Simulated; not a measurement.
**What DFT gives for Ca2InPd2**

```
CELL_PARAMETERS angstrom
-5.15698 0.00000 2.86440
0.00000 0.00000 5.72880
0.00000 7.89079 2.86440
ATOMIC_POSITIONS crystal
Pd 0.82116 0.56043 0.25272
Pd 0.17884 0.63431 0.74728
Pd 0.67884 0.63159 0.75272
Pd 0.32116 0.06315 0.24728
In 0.00000 0.35740 0.00000
In 0.50000 0.60740 0.50000
Ca 0.83136 0.97979 0.40606
Ca 0.16864 0.21721 0.59394
Ca 0.66864 0.06115 0.90606
Ca 0.33136 0.63585 0.09394
```

Single point with r2SCAN, no spin polarisation. Cutoff 500 eV, PAW datasets, 6×6×6 Γ-centred k mesh, fermi-dirac filling (width 0.0121 eV).

(1) Where is the largest force?

(2) Give the Bader charges.

(3) What happens at the Fermi level?

(4) Is the cell too large or too small?

Origin: a known structure type with other elements, at an estimated volume, so it need not be a known compound.

Results:

(1) The largest is on In5 (and as large on other atoms): 0.65 eV/Å, components (0.00, 0.00, -0.65). It makes 89° with the line to a nearest neighbour, Pd3 at 2.56 Å.

(2) Bader charges in e: Ca +1.37, In -0.26, Pd -1.24. In the mean Ca gives up most and Pd takes most.

(3) It is a metal, with about 4.8 states/eV a cell as the mean within 0.25 eV of the Fermi level.

(4) The pressure is 1.9 GPa (compression positive), so with the atoms held at these fractions the cell would first expand. The principal stresses 0.5, 1.2, 4.1 GPa differ, so its shape would change too.

The run behind this (10 atoms in its input) took 7.3 min on one thread (processor not recorded). The program was a development build.
